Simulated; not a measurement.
All numbers below come from DFT PBE, scalar-relativistic, plane waves, PAW. All cells share a 420 eV cutoff and Γ-centred k meshes spaced about 0.3 Å⁻¹ or finer (0.25 for metals, 2π included). No spin polarisation.

All energies are static (0 K, no zero-point motion).

Two forms of TeSe3 were relaxed alike.

A.

```cif
data_structure
_symmetry_space_group_name_H-M 'Cmmm'
_symmetry_Int_Tables_number 65
_cell_length_a 5.8479
_cell_length_b 8.2865
_cell_length_c 4.1420
_cell_angle_alpha 90.000
_cell_angle_beta 90.000
_cell_angle_gamma 90.000
_cell_volume 200.71
loop_
_atom_site_label
_atom_site_type_symbol
_atom_site_symmetry_multiplicity
_atom_site_Wyckoff_symbol
_atom_site_fract_x
_atom_site_fract_y
_atom_site_fract_z
_atom_site_occupancy
Te1 Te 2 d 0.00000 0.00000 0.50000 1
Se1 Se 2 c 0.50000 0.00000 0.50000 1
Se2 Se 4 i 0.50000 0.75153 0.00000 1
```

B.

```cif
data_structure
_symmetry_space_group_name_H-M 'P6/mmm'
_symmetry_Int_Tables_number 191
_cell_length_a 6.2347
_cell_length_b 6.2347
_cell_length_c 2.8794
_cell_angle_alpha 90.000
_cell_angle_beta 90.000
_cell_angle_gamma 120.000
_cell_volume 96.93
loop_
_atom_site_label
_atom_site_type_symbol
_atom_site_symmetry_multiplicity
_atom_site_Wyckoff_symbol
_atom_site_fract_x
_atom_site_fract_y
_atom_site_fract_z
_atom_site_occupancy
Te1 Te 1 a 0.00000 0.00000 0.00000 1
Se1 Se 3 f 0.50000 0.00000 0.00000 1
```

Task: Which is lower in energy, and by how much?

Result: A is lower, by 258 meV/atom. A has space group Cmmm (No. 65), 25.1 Å³/atom and no gap on its mesh; B has space group P6/mmm (No. 191), 24.2 Å³/atom and no gap. Counting Se atoms around Te (those within 1.25 times the shortest such distance or 1.15 times the sum of covalent radii; the shortest distance is added where it is long for a bond), A has Te 6 and B has Te 6 from 3.1 Å. B holds Te–Te chains (shortest 2.88 Å); in A the shortest Te–Te distance is 4.14 Å. The lower one is the more open, so pressure narrows the difference. Even the lower one lies +0.13 eV/atom against the reference forms of the elements (uncorrected), so neither is stable at this level. In A, Te has 6 Se at 2.92–2.94 Å; Se on a site of symmetry mmm has 4 Se at 2.92 Å and 2 Te at 2.92 Å; around Se on a site of symmetry m2m lie 4 Se at 2.92 Å and 2 Te at 2.94 Å. In B, Te is surrounded by 2 Te at 2.88 Å and 6 Se at 3.12 Å; Se is surrounded by 2 Se at 2.88 Å, 2 Te at 3.12 Å and 4 Se at 3.12 Å. Both come from trial cells of a structure search.

These runs have no spin–orbit coupling, which can matter for Te. A has imaginary phonons (to 68i cm⁻¹ on its k mesh, which matters in a metal), so it may be a saddle point. Other cells relaxed within their symmetry can be saddle points.

Wall times, where recorded: PBE cell relaxation (2 runs, 4 atoms), 93 s to 3.7 min each on one thread; PBE phonon run, 18 min on 3 threads. They ran on Arm Neoverse V1. Launch command of the longest: `dft run input.yaml --threads 3 --pin off --max-ram 7680MiB --backend cpu --events-out ev --progress --plain --runs-dir out`. The times give a sense of scale, and aren't a controlled comparison. The hosts were shared, so the times are rough. The program was a development build.
